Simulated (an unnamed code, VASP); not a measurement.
**AgO: VASP beside the unnamed code**

```
CELL_PARAMETERS angstrom
2.89155 0.00000 0.00000
0.00000 2.89155 0.00000
0.00000 0.00000 2.89155
ATOMIC_POSITIONS crystal
Ag 0.00000 0.00000 0.00000
O 0.50000 0.50000 0.50000
```

The cell was built by a generator and needn't be a form met in nature.

Alike in both runs: functional PBE; k mesh 6 × 6 × 6; no spin polarisation.

The unnamed code relaxed the structure, and its values are those at the end. VASP's run is a single point on that final structure, the one shown.

|  | VASP | unnamed code |
| --- | --- | --- |
| version | VASP 6.6.1 | unnamed code |
| potentials or method | VASP PAW PBE potentials, release 64 (Ag, O) | PAW plane waves |
| plane-wave cutoff (eV) | 520 | 420 |
| occupations | fermi-dirac, width 0.1 eV | fermi-dirac |
| valence electrons in the cell | 17 | 25 |

The unnamed code gave:

- gap on the k mesh at the Fermi level (eV): none
- pressure (GPa): 0.0

Problem. Estimate VASP's values.

Solution. gap on the k mesh at the Fermi level (eV): none; pressure (GPa): -0.4.

A gap of «none» marks a metal or a gap that the smearing closes. The two sets of potentials don't hold the same shells in valence.

Caveats: the k mesh is coarse (spacing up to 0.36 Å⁻¹), so the values aren't converged; an odd number of electrons without spin polarisation forces a metal; a magnetic or distorted state may lie lower.
